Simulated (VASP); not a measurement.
Set up this calculation in VASP 6.6.1, as the native input.

- Task: single point
- Functional: r2SCAN
- Potentials or basis: VASP PAW PBE potentials, release 64 (Zr_sv, S)
- Cutoff: 520 eV
- k mesh: 8 × 8 × 8
- Occupations: fermi-dirac, width 0.02 eV
- Spin: no spin polarisation
- Dipole correction: no
- Further INCAR settings: ALGO = Normal; EDIFF = 1e-06; NBANDS = 19

The system is ZrS2.

```
CELL_PARAMETERS angstrom
0.00000 3.12836 3.12836
3.12836 0.00000 3.12836
3.12836 3.12836 0.00000
ATOMIC_POSITIONS crystal
Zr 0.00000 0.00000 0.00000
S 0.25000 0.25000 0.25000
S 0.75000 0.75000 0.75000
```

The cell was built by a generator and needn't be a form met in nature.

The input as run:

POSCAR

```
ZrS2
1.0
    0.0000000000      3.1283643860      3.1283643860
    3.1283643860      0.0000000000      3.1283643860
    3.1283643860      3.1283643860      0.0000000000
Zr S
1 2
Direct
    0.0000000000      0.0000000000      0.0000000000
    0.2500000000      0.2500000000      0.2500000000
    0.7500000000      0.7500000000      0.7500000000
```

INCAR.step1

```
PREC = Accurate
ENCUT = 520
ISMEAR = -1
SIGMA = 0.02
LREAL = False
LASPH = True
NELM = 100
NBANDS = 19
GGA = PE
ALGO = Normal
EDIFF = 1E-4
LWAVE = True
LCHARG = False
```

INCAR.step2

```
PREC = Accurate
ENCUT = 520
EDIFF = 1E-6
ISMEAR = -1
SIGMA = 0.02
LREAL = False
LASPH = True
NELM = 100
ALGO = Normal
ISIF = 2
LWAVE = False
LCHARG = True
METAGGA = R2SCAN
LMIXTAU = True
LELF = True
LVHAR = True
NBANDS = 19
ISTART = 1
```

KPOINTS

```
Automatic mesh
0
Gamma
  8 8 8
```

Potentials or basis: VASP PAW PBE potentials, release 64 (Zr_sv, S).

The run is started by

```sh
$ cat potpaw_PBE.64/Zr_sv/POTCAR potpaw_PBE.64/S/POTCAR > POTCAR
$ cp INCAR.step1 INCAR
$ mpirun -np 1 vasp_std > vasp.out
$ cp INCAR.step2 INCAR
$ mpirun -np 1 vasp_std > vasp.out
```

It gave:

```yaml
Pressure: -0.1 GPa
Band_gap_on_the_k_mesh: 0.13 eV, indirect (least direct gap 0.22 eV)
```

Caveat: the PAW data sets were made with another functional, which shifts forces and pressure a little.

Run time: 110 s on 1 thread of Intel(R) Xeon(R) Platinum 8259CL CPU @ 2.50GHz (Skylake/Cascade Lake), on a shared host, peak memory 0.22 GiB.
